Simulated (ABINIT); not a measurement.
# GaF (F-43m) in ABINIT: further runs, part 2 of 2

ABINIT 10.8.3 (patched build). The steps go on from the part before.

### Step 3. Dielectric tensor, PBE

run.abi

```
# Datasets
ndtset 3

# Pseudopotentials
pp_dirpath "./"
pseudos "31_Ga_13_1.9_2.4_pbe_n_v1.0.psp8, 09_F_7_1.5_1.5_pbe_n_v1.0.psp8"

# Structure
acell 3.6443721777 3.6443721777 3.6443721777 Angstrom
rprim
     0.0000000000     0.7071067812     0.7071067812
     0.7071067812     0.0000000000     0.7071067812
     0.7071067812     0.7071067812     0.0000000000
ntypat 2
znucl 31 9
natom 2
typat 1 2
xred
            1/4            1/4            1/4
            0.0            0.0            0.0

# Plane-wave basis
ecut 35.0

# k points
ngkpt 4 4 4
nshiftk 4
shiftk
     0.5000000000     0.5000000000     0.5000000000
     0.5000000000     0.0000000000     0.0000000000
     0.0000000000     0.5000000000     0.0000000000
     0.0000000000     0.0000000000     0.5000000000

# Exchange and correlation
ixc 11

# Bands and occupations
nband 10
occopt 1

# SCF cycle
nstep 80
diemac 6.0

# Output
prteig 0
prtebands 0
prtwf 0
prtden 0
prtpot 0

# Dataset 1: ground state
kptopt1 1
tolvrs1 1.0e-15
prtwf1 1

# Dataset 2: derivatives of the wave functions by k
iscf2 -3
rfelfd2 2
rfdir2 1 1 1
getwfk2 1
kptopt2 2
nqpt2 1
qpt2 0.0 0.0 0.0
tolwfr2 1.0e-18
prtwf2 1

# Dataset 3: response at q = 0 to electric field
rfelfd3 3
rfdir3 1 1 1
getwfk3 1
getddk3 2
kptopt3 2
nqpt3 1
qpt3 0.0 0.0 0.0
tolvrs3 1.0e-10
```

mrgddb.in

```
merged_DDB
GaF
2
runo_DS1_DDB
runo_DS3_DDB
```

anaddb.abi

```
ddb_filepath "merged_DDB"
output_file "anaddb.abo"
outdata_prefix "ana"
asr 2
chneut 1
dipdip 1
dieflag 2
enunit 0
```

Potentials or basis: SPMS NC PBE v1.0.

Launch:

```
$ abinit run.abi > log 2>&1
$ mrgddb < mrgddb.in > mrgddb.log 2>&1
$ anaddb anaddb.abi > anaddb.log 2>&1
```

run.abo:

```text
.Version 10.8.3 of ABINIT
 DATASET    1 : space group F-4 3 m (#216); Bravais cF (face-center cubic)
================================================================================
 Values of the parameters that define the memory need for DATASET  1.
     intxc =       0    ionmov =       0      iscf =       7    lmnmax =       6
     lnmax =       6     mgfft =      40  mpssoang =       3    mqgrid =    3001
     natom =       2  nloc_mem =       1    nspden =       1   nspinor =       1
    nsppol =       1      nsym =      24    n1xccc =    2501    ntypat =       2
    occopt =       1   xclevel =       2
       mpw =        2298          nfft =       64000          nkpt =          10
================================================================================
================================================================================

 DATASET    2 : space group F-4 3 m (#216); Bravais cF (face-center cubic)
================================================================================
 Values of the parameters that define the memory need for DATASET  2 (RF).
     intxc =       0      iscf =      -3    lmnmax =       6     lnmax =       6
     mgfft =      40  mpssoang =       3    mqgrid =    3001     natom =       2
  nloc_mem =       1    nspden =       1   nspinor =       1    nsppol =       1
      nsym =      24    n1xccc =    2501    ntypat =       2    occopt =       1
   xclevel =       2
      nfft =       64000          nkpt =         128
================================================================================
================================================================================

 DATASET    3 : space group F-4 3 m (#216); Bravais cF (face-center cubic)
================================================================================
 Values of the parameters that define the memory need for DATASET  3 (RF).
     intxc =       0      iscf =       7    lmnmax =       6     lnmax =       6
     mgfft =      40  mpssoang =       3    mqgrid =    3001     natom =       2
  nloc_mem =       1    nspden =       1   nspinor =       1    nsppol =       1
      nsym =      24    n1xccc =    2501    ntypat =       2    occopt =       1
   xclevel =       2
      nfft =       64000          nkpt =         128
================================================================================
================================================================================

--------------------------------------------------------------------------------
------------- Echo of variables that govern the present computation ------------
--------------------------------------------------------------------------------
 -outvars: echo values of preprocessed input variables --------
            acell      6.8868653167E+00  6.8868653167E+00  6.8868653167E+00 Bohr
              amu      6.97230000E+01  1.89984032E+01
           diemac      6.00000000E+00
             ecut      3.50000000E+01 Hartree
           getddk1          0
           getddk2          0
           getddk3          2
           getwfk1          0
           getwfk2          1
           getwfk3          1
             iscf1          7
             iscf2         -3
             iscf3          7
              ixc          11
           jdtset        1    2    3
                       outvar_i_n : Printing only first  50 k-points.
           kptopt1          1
           kptopt2          2
           kptopt3          2
         kptrlatt        4   -4    4     -4    4    4     -4   -4    4
          kptrlen      3.89579933E+01
            natom           2
            nband1         10
            nband2         10
            nband3         10
           ndtset           3
            ngfft          40      40      40
             nkpt1         10
[... 532 lines left out ...]
tolerances: {tolvrs: 1.00E-10, }
...

     iter   2DEtotal(Ha)        deltaE(Ha) residm    vres2
-ETOT  1  -96.512692344149     -9.651E+01 2.067E+01 8.449E+04
 ETOT  2  -111.84910349673     -1.534E+01 1.784E+00 4.100E+04
 ETOT  3  -130.07813755732     -1.823E+01 1.449E-01 2.515E+02
 ETOT  4  -130.24267939959     -1.645E-01 1.574E-02 4.178E+01
 ETOT  5  -130.26220118235     -1.952E-02 1.855E-03 1.010E+01
 ETOT  6  -130.26702765673     -4.826E-03 2.519E-04 1.746E-01
 ETOT  7  -130.26718958764     -1.619E-04 5.039E-05 4.830E-03
 ETOT  8  -130.26720584091     -1.625E-05 5.636E-06 2.602E-03
 ETOT  9  -130.26720931245     -3.472E-06 1.228E-06 2.974E-05
 ETOT 10  -130.26720973304     -4.206E-07 1.676E-07 5.834E-06
 ETOT 11  -130.26720979766     -6.462E-08 3.605E-08 1.822E-06
 ETOT 12  -130.26720980829     -1.062E-08 4.955E-09 1.410E-07
 ETOT 13  -130.26720980992     -1.635E-09 1.084E-09 1.893E-08
 ETOT 14  -130.26720981018     -2.634E-10 1.563E-10 2.318E-09
 ETOT 15  -130.26720981023     -4.331E-11 3.348E-11 7.037E-10
 ETOT 16  -130.26720981023     -6.338E-12 4.615E-12 6.826E-11

 At SCF step   16       vres2   =  6.83E-11 < tolvrs=  1.00E-10 =>converged.
-open ddk wf file :runo_DS2_1WF7
-open ddk wf file :runo_DS2_1WF8
-open ddk wf file :runo_DS2_1WF9
================================================================================

 ----iterations are completed or convergence reached----

 Mean square residual over all n,k,spin=   39.212E-15; max=  46.151E-13

 2DEtotal=   -0.1302672098E+03 Ha. Also 2DEtotal=   -0.354475136133E+04 eV
    (  non-var. 2DEtotal :   -1.3026720461E+02 Ha)
================================================================================

 ---- first-order wavefunction calculations are completed ----

 ==> Compute Derivative Database <==
 The violation of the charge neutrality conditions
 by the effective charges is as follows :
    atom        electric field
 displacement     direction
       1               1        0.058239        0.000000
       1               2        0.000000        0.000000
       1               3        0.000000        0.000000
       2               1        0.000000        0.000000
       2               2        0.058239        0.000000
       2               3       -0.000000        0.000000
       3               1       -0.000000        0.000000
       3               2       -0.000000        0.000000
       3               3        0.058239        0.000000

 Effective charge tensors after
 imposition of the charge neutrality (if requested by user),
 and eventual restriction to some part :
   atom    displacement
         1         1    1.529005E+00    6.100761E-16   -4.983044E-16
         1         2    1.054165E-15    1.529005E+00    4.701860E-16
         1         3   -1.054165E-15   -6.100761E-16    1.529005E+00
         2         1   -1.529005E+00   -6.100761E-16    4.983044E-16
         2         2   -1.054165E-15   -1.529005E+00   -4.701860E-16
         2         3    1.054165E-15    6.100761E-16   -1.529005E+00
 Now, the imaginary part of the dynamical matrix is zeroed

  Dielectric tensor, in cartesian coordinates,
     j1       j2             matrix element
  dir pert dir pert     real part    imaginary part

   1    4   1    4         6.6765879381        -0.0000000000

   2    4   2    4         6.6765879381        -0.0000000000

   3    4   3    4         6.6765879381        -0.0000000000

  Effective charges, in cartesian coordinates,
  (from electric field response)
   if specified in the inputs, charge neutrality has been imposed
     j1       j2             matrix element
  dir pert dir pert     real part    imaginary part

   1    1   1    4         1.5290045720         0.0000000000
   1    2   1    4        -1.5290045720         0.0000000000

   2    1   2    4         1.5290045720         0.0000000000
   2    2   2    4        -1.5290045720         0.0000000000

   3    1   3    4         1.5290045720         0.0000000000
   3    2   3    4        -1.5290045720         0.0000000000

== END DATASET(S) ==============================================================
================================================================================

 -outvars: echo values of variables after computation  --------
            acell      6.8868653167E+00  6.8868653167E+00  6.8868653167E+00 Bohr
           etotal1    -9.8461516139E+01
           etotal2    -5.2662493418E+01
           etotal3    -1.3026720981E+02
            fcart1     6.9116630318E-30  6.9116630318E-30 -2.0734989095E-29
                      -6.9116630318E-30 -6.9116630318E-30  2.0734989095E-29
            fcart3     0.0000000000E+00  0.0000000000E+00  0.0000000000E+00
                       0.0000000000E+00  0.0000000000E+00  0.0000000000E+00
            rprim      0.0000000000E+00  7.0710678120E-01  7.0710678120E-01
                       7.0710678120E-01  0.0000000000E+00  7.0710678120E-01
                       7.0710678120E-01  7.0710678120E-01  0.0000000000E+00
           strten1    -4.7094844039E-04 -4.7094844039E-04 -4.7094844039E-04
                       0.0000000000E+00  0.0000000000E+00  0.0000000000E+00
           strten3     0.0000000000E+00  0.0000000000E+00  0.0000000000E+00
                       0.0000000000E+00  0.0000000000E+00  0.0000000000E+00
           xangst      1.2884801400E+00  1.2884801400E+00  1.2884801400E+00
                       0.0000000000E+00  0.0000000000E+00  0.0000000000E+00
             xred      2.5000000000E-01  2.5000000000E-01  2.5000000000E-01
                       0.0000000000E+00  0.0000000000E+00  0.0000000000E+00
 Calculation completed.
```

Results:

| Property | Result |
| --- | --- |
| Free energy | -2679.2743 eV |
| Electronic dielectric tensor (diagonal) | 6.68 |
| Born charges (mean of the diagonal) | Ga +1.53; F -1.53 e |

Electronic dielectric tensor:
```
6.68 0.00 0.00
0.00 6.68 0.00
0.00 0.00 6.68
```

Born effective charge tensors (e):
atom 1, Ga
```
1.53 0.00 0.00
0.00 1.53 0.00
0.00 0.00 1.53
```
atom 2, F
```
-1.53  0.00  0.00
 0.00 -1.53  0.00
 0.00  0.00 -1.53
```

### Step 4. Optical spectrum by the Bethe-Salpeter equation, PBE

run.abi

```
ndtset 3

pp_dirpath "./"
pseudos "31_Ga_13_1.9_2.4_pbe_n_v1.0.psp8, 09_F_7_1.5_1.5_pbe_n_v1.0.psp8"

structure "poscar:POSCAR"
natom 2

ecut 35.0

kptopt 1
ngkpt 4 4 4
nshiftk 1
shiftk 0.11 0.21 0.31
chksymbreak 0
istwfk *1

ixc 11

occopt 1

nstep 80
diemac 12.0

iomode 3
prteig 0
prtebands 0

nband1 10
tolvrs1 1.0e-12
prtden1 1
prtwf1 0
ngkpt1 4 4 4
nshiftk1 1
shiftk1 0.0 0.0 0.0

iscf2 -2
getden2 1
nband2 20
nbdbuf2 4
tolwfr2 1.0e-12
nstep2 120
prtden2 0

optdriver3 99
getwfk3 2
getden3 1
bs_calctype3 1
mbpt_sciss3 1.0 eV
bs_exchange_term3 1
bs_coulomb_term3 21
mdf_epsinf3 6.68
bs_coupling3 0
bs_algorithm3 1
bs_loband3 5
nband3 14
ecutwfn3 25.0
ecuteps3 3.0
bs_freq_mesh3 0.0 11.0 0.05 eV
zcut3 0.1 eV
inclvkb3 2
```

POSCAR

```
GaF
1.0
    0.0000000000      2.5769602800      2.5769602800
    2.5769602800      0.0000000000      2.5769602800
    2.5769602800      2.5769602800      0.0000000000
Ga F
1 1
Direct
    0.2500000000      0.2500000000      0.2500000000  Ga
    0.0000000000      0.0000000000      0.0000000000  F
```

Potentials or basis: SPMS NC PBE v1.0.

Launch:

```
$ abinit run.abi > log 2>&1
```

run.abo:

```text
.Version 10.8.3 of ABINIT
 DATASET    1 : space group F-4 3 m (#216); Bravais cF (face-center cubic)
================================================================================
 Values of the parameters that define the memory need for DATASET  1.
     intxc =       0    ionmov =       0      iscf =       7    lmnmax =       6
     lnmax =       6     mgfft =      40  mpssoang =       3    mqgrid =    3001
     natom =       2  nloc_mem =       1    nspden =       1   nspinor =       1
    nsppol =       1      nsym =      24    n1xccc =    2501    ntypat =       2
    occopt =       1   xclevel =       2
       mpw =        2302          nfft =       64000          nkpt =           8
================================================================================
================================================================================
[... 13 lines left out ...]
 DATASET    3 : space group F-4 3 m (#216); Bravais cF (face-center cubic)
================================================================================
 Values of the parameters that define the memory need for DATASET  3.
     intxc =       0    ionmov =       0      iscf =       7    lmnmax =       6
     lnmax =       6     mgfft =      32  mpssoang =       3    mqgrid =    3001
     natom =       2  nloc_mem =       1    nspden =       1   nspinor =       1
    nsppol =       1      nsym =      24    n1xccc =    2501    ntypat =       2
    occopt =       1   xclevel =       2
       mpw =        1389          nfft =       32768          nkpt =          64
================================================================================
================================================================================
[... 522 lines left out ...]
   0.2500  11.5384   0.3115   7.6668   0.0420   8.8235   0.0836
   0.3000  11.7057   0.3962   7.6898   0.0510   8.8692   0.1024
   0.3500  11.9154   0.4966   7.7174   0.0603   8.9245   0.1224
   0.4000  12.1751   0.6191   7.7496   0.0700   8.9898   0.1440
   0.4500  12.4952   0.7730   7.7868   0.0802   9.0662   0.1675

 Writing KS-RPA macroscopic dielectric function without local fields to file: runo_DS3_RPA_NLF_MDF
 Writing GW-RPA macroscopic dielectric function without local fields to file: runo_DS3_GW_NLF_MDF
 Writing EXC Macroscopic dielectric function to file: runo_DS3_EXC_MDF

== END DATASET(S) ==============================================================
================================================================================

 -outvars: echo values of variables after computation  --------
            acell      1.0000000000E+00  1.0000000000E+00  1.0000000000E+00 Bohr
           etotal1    -9.8461203870E+01
           etotal3     0.0000000000E+00
            fcart1    -0.0000000000E+00 -0.0000000000E+00 -0.0000000000E+00
                      -0.0000000000E+00 -0.0000000000E+00 -0.0000000000E+00
            fcart3     0.0000000000E+00  0.0000000000E+00  0.0000000000E+00
                       0.0000000000E+00  0.0000000000E+00  0.0000000000E+00
            rprim      0.0000000000E+00  4.8697491665E+00  4.8697491665E+00
                       4.8697491665E+00  0.0000000000E+00  4.8697491665E+00
                       4.8697491665E+00  4.8697491665E+00  0.0000000000E+00
           strten1    -4.8315690769E-04 -4.8315690769E-04 -4.8315690769E-04
                       0.0000000000E+00  0.0000000000E+00  0.0000000000E+00
           strten3     0.0000000000E+00  0.0000000000E+00  0.0000000000E+00
                       0.0000000000E+00  0.0000000000E+00  0.0000000000E+00
           xangst      1.2884801400E+00  1.2884801400E+00  1.2884801400E+00
                       0.0000000000E+00  0.0000000000E+00  0.0000000000E+00
             xred      2.5000000000E-01  2.5000000000E-01  2.5000000000E-01
                       0.0000000000E+00  0.0000000000E+00  0.0000000000E+00
 Calculation completed.
```

What came out:

- Free energy: -2679.2658 eV

Dielectric function (mean over the directions given):
```tsv
energy (eV)	real part	imaginary part
0.30	8.83	0.10
0.60	9.33	0.25
1.00	11.13	0.84
1.30	15.52	4.10
1.70	-0.19	8.86
2.10	4.40	2.64
2.40	8.51	2.77
2.80	6.67	9.24
3.20	4.85	7.90
3.50	1.98	10.12
3.90	-0.16	5.21
4.30	0.45	3.81
4.60	0.27	6.41
5.00	-0.29	3.26
5.40	0.36	2.95
5.70	0.04	2.47
6.10	-0.58	2.34
6.50	0.37	1.91
6.80	0.43	1.61
7.20	0.74	1.65
7.60	1.59	1.65
7.90	0.73	2.32
8.30	1.69	1.61
8.70	1.81	4.08
9.00	-0.44	2.45
9.40	0.71	1.68
9.80	1.60	2.37
10.10	-0.01	3.01
10.50	0.25	2.20
10.90	-0.42	1.95
```

Lowest exciton energies (eV): 1.48, 1.65, 2.05, 2.51, 2.54, 2.75, 2.77, 2.80

Excitons:
```csv
energy (eV),"strength (mean over x, y, z)"
1.482,32
1.654,16
2.047,3.8
2.507,3.9
2.538,4
2.752,2.9
2.771,7.3
2.799,2.5
2.825,1
2.863,1.5
2.869,2.7
2.976,5
```

Caveat: the k mesh is coarse (spacing up to 0.53 Å⁻¹), so the values aren't converged; spectra need much finer meshes, so this one isn't converged; the scissor shift was typed, not computed; exciton levels on so few k points bind far too strongly.
